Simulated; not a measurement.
Level of theory: DFT PBE, scalar-relativistic, plane waves, PAW. Settings: cutoff 420 eV, Γ-centred meshes spaced at most about 0.3 Å⁻¹, and about 0.25 Å⁻¹ or finer for metals (2π included), Gaussian smearing. No spin polarisation.

Temperature and zero-point effects are left out.

Compare these two cells of Mg₂Si₃N, each relaxed at this level.

A.

```
CELL_PARAMETERS angstrom
4.64725 0.00000 0.00000
-1.57736 4.87929 0.00000
-1.47867 -0.55114 4.97261
ATOMIC_POSITIONS crystal
Mg 0.95035 0.98819 0.93123
Mg 0.34215 0.43853 0.62721
Si 0.41075 0.97877 0.41424
Si 0.60576 0.25535 0.09334
Si 0.89520 0.67325 0.38260
N 0.67078 0.79091 0.55139
```

B.

```
CELL_PARAMETERS angstrom
3.25096 0.00000 0.00000
-1.62548 2.81541 0.00000
0.00000 0.00000 10.57961
ATOMIC_POSITIONS crystal
Mg 0.66667 0.33333 0.90546
Mg 0.33333 0.66667 0.10153
Si 0.66667 0.33333 0.32801
Si 0.00000 0.00000 0.46207
Si 0.00000 0.00000 0.68430
N 0.00000 0.00000 0.00363
```

Question: Which form is favoured at zero pressure, and by what margin per atom?

Answer: A is lower, by 11 meV/atom. A has space group P1 (No. 1), 18.8 Å³/atom and no gap on its mesh; B has space group P3m1 (No. 156), 16.1 Å³/atom and no gap. Counting Mg or Si atoms around N (for each partner element, those within 1.25 times its shortest distance or 1.15 times the sum of covalent radii, where it is the nearest in units of that sum or under 1.3), A has N 4 and B has N 6. A holds Si–Si chains (shortest 2.38 Å); B holds Si–Si nets (shortest 2.35 Å). The lower one is the more open, so pressure narrows the difference. In A, Mg on its first site has 1 N at 2.08 Å and 4 Si at 2.69–2.90 Å; Si on its first site is surrounded by 1 N at 1.77 Å, 2 Si at 2.38–2.40 Å and 2 Mg at 2.74–2.82 Å; N is surrounded by 2 Si at 1.77 Å and 2 Mg at 2.08–2.10 Å; 3 more sites not described. In B, Mg on its first site has 3 N at 2.15 Å; around Si on its first site lie 3 Si at 2.35 Å; N has 6 Mg at 2.14–2.15 Å; 3 more sites not described. Both come from invented guesses. The lowest form computed isn't among them: it has space group P-3m1 (No. 164), 15.3 Å³/atom and lies 36 meV/atom below the best shown.

The k mesh leaves some 4 meV/atom of noise in the energy of each metallic cell. Cells relaxed within their symmetry can be saddle points. Some structure types and database cells were kept out of the candidates from the start, so a known form may be missing.
